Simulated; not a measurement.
# Relaxing lithium (omega (AlB2-type))

The calculation used an electronic-structure code, DFT, RPBE, plane waves (420 eV) with PAW, scalar-relativistic. The PAW files were generated under PBE, with cores re-solved for the functional.

k-point mesh 7×7×10, Fermi-Dirac smearing 0.1 eV, no spin polarisation. Cell and atoms relax.

Starting structure:

```yaml
crystal:
  lattice:
    - [4.9612054717, 0.0, 0.0]
    - [-2.4806027358, 4.2965299719, 0.0]
    - [0.0, 0.0, 3.0412189541]
  atoms:
    - { symbol: Li, position: [0.0, 0.0, 0.0] }
    - { symbol: Li, position: [0.3333333333, 0.6666666667, 0.5] }
    - { symbol: Li, position: [0.6666666667, 0.3333333333, 0.5] }
hamiltonian:
  xc: rpbe
  pseudopotentials:
    kind: paw
    paw:
      Li: "pseudopotentials/Li.paw"
basis:
  ecutwfc: 420
  fft_grid_basis: typed
kpoints:
  mp_grid: { grid: [7, 7, 10], shift: [0, 0, 0] }
magnetization:
  spin_polarized: false
scf:
  occupations: { method: fermi_dirac, width: 0.1 }
relax:
  max_steps: 60
  f_tol: 0.01
  cell: {}
output:
  write_density: true
  write_potential: true
  elf: true
  volumetric_format: npy
```

Question: What cell does the relaxation end in?

Answer: P6/mmm with a = 4.995 Å, c = 2.930 Å (c/a = 0.587); 21.10 Å³ per atom against 21.61 at the start (-2.4 %).

Question: How much energy does the relaxation gain?

Answer: 2.8 meV per atom.

Cost: the RPBE relaxation behind this (3 atoms in its input) took 4 s of wall time on 2 threads (processor not recorded). The program was a development build.
